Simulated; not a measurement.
**ZnF₂ (P-31m) at 2 levels of theory**

One geometry, relaxed with PBE; plane waves with PAW potentials, scalar-relativistic. No spin polarisation. Gaps are the least over mesh and band path; pressure is positive in compression.

```cif
data_structure
_symmetry_space_group_name_H-M 'P-31m'
_symmetry_Int_Tables_number 162
_cell_length_a 5.2284
_cell_length_b 5.2284
_cell_length_c 4.5401
_cell_angle_alpha 90.000
_cell_angle_beta 90.000
_cell_angle_gamma 120.000
_cell_volume 107.48
loop_
_atom_site_label
_atom_site_type_symbol
_atom_site_symmetry_multiplicity
_atom_site_Wyckoff_symbol
_atom_site_fract_x
_atom_site_fract_y
_atom_site_fract_z
_atom_site_occupancy
Zn1 Zn 2 c 0.33333 0.66667 0.00000 1
Zn2 Zn 1 b 0.00000 0.00000 0.50000 1
F1 F 6 k 0.33211 0.00000 0.24247 1
```

```
level  cutoff (eV)  k mesh  gap (eV)  pressure (GPa)
  PBE          420   6×6×6      3.44             0.0
```

What comes out on the same cell with r2SCAN?

```csv
level,cutoff (eV),k mesh,gap (eV),pressure (GPa)
r2SCAN,500,6×6×6,4.15,-6.1
```

The cell was found from a structure generator's guess, not taken from experiment.

Wall times with 9 atoms in the input, where recorded: PBE cell relaxation, 3 s; PBE single point, 19 s; r2SCAN single point, 25 s. They ran on 4 threads of Intel Xeon 6975P-C (Granite Rapids). Each time covers all that its run computed. The hosts were shared, so the times are rough. The program was a development build.
